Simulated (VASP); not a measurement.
TiCl2F:

```
Ti Cl F
1.0
     4.45965    0.00000    0.00000
     0.00000    4.45965    0.00000
     0.00000    0.00000    3.73192
Ti Cl F
1 2 1
Direct
  0.00000 0.00000 0.00000
  0.50000 0.00000 0.00000
  0.00000 0.50000 0.00000
  0.50000 0.50000 0.50000
```

The cell was built by a generator and needn't be a form met in nature.

| Item | Value |
| --- | --- |
| Program | VASP 6.6.1 |
| Task | relaxation of cell and atoms |
| Functional | PBE |
| Potentials or basis | VASP PAW PBE potentials, release 64 (Ti_sv, Cl, F) |
| Cutoff | 520 eV |
| k mesh | 4 × 4 × 4 |
| Occupations | gaussian, width 0.15 eV |
| Spin | no spin polarisation |

At the start: pressure 6.8 GPa; volume 18.56 Å³/atom.

Q: How do energy, volume and symmetry change on relaxing?

A: Over 8 steps the energy falls by 39.7 meV/atom and the volume is 21.40 Å³/atom (+15.3 %); space group P4/mmm (No. 123, to 0.05 Å).

Step by step:
| step | energy change (eV) | largest force (eV/Å) | pressure (GPa) | volume (Å³) |
| --- | --- | --- | --- | --- |
| 1 | 0.0000 | 0.0000 | 6.82 | 74.22 |
| 2 | -0.0890 | 0.0000 | -2.51 | 83.01 |
| 3 | -0.1295 | 0.0000 | -0.01 | 79.63 |
| 4 | -0.1293 | 0.0000 | 0.46 | 79.39 |
| 5 | -0.1296 | 0.0000 | 0.52 | 79.49 |
| 6 | -0.1355 | 0.0000 | 0.47 | 80.11 |
| 7 | -0.1487 | 0.0000 | 0.30 | 81.95 |
| 8 | -0.1588 | 0.0000 | 0.09 | 85.61 |

Final structure:
```
CELL_PARAMETERS angstrom
4.57911 0.00000 0.00000
0.00000 4.57911 0.00000
0.00000 0.00000 4.08259
ATOMIC_POSITIONS crystal
Ti 0.00000 0.00000 0.00000
Cl 0.50000 0.00000 0.00000
Cl 0.00000 0.50000 0.00000
F 0.50000 0.50000 0.50000
```

Caveat: the k mesh is coarse (spacing up to 0.42 Å⁻¹), so the values aren't converged; the volume moved by over 15 % at a fixed basis, so the end points are rough; an odd number of electrons without spin polarisation forces a metal; a magnetic or distorted state may lie lower; the relaxation stopped at a loose force limit of 0.08 eV/Å, so its end isn't a converged minimum.

The PBE cell relaxation behind this (4 atoms in its input) took 70 s of wall time on one MPI rank of Intel Xeon Platinum 8488C (Sapphire Rapids). Launch command: `mpirun -np 1 vasp_std > vasp.out`. The host was shared with other jobs.
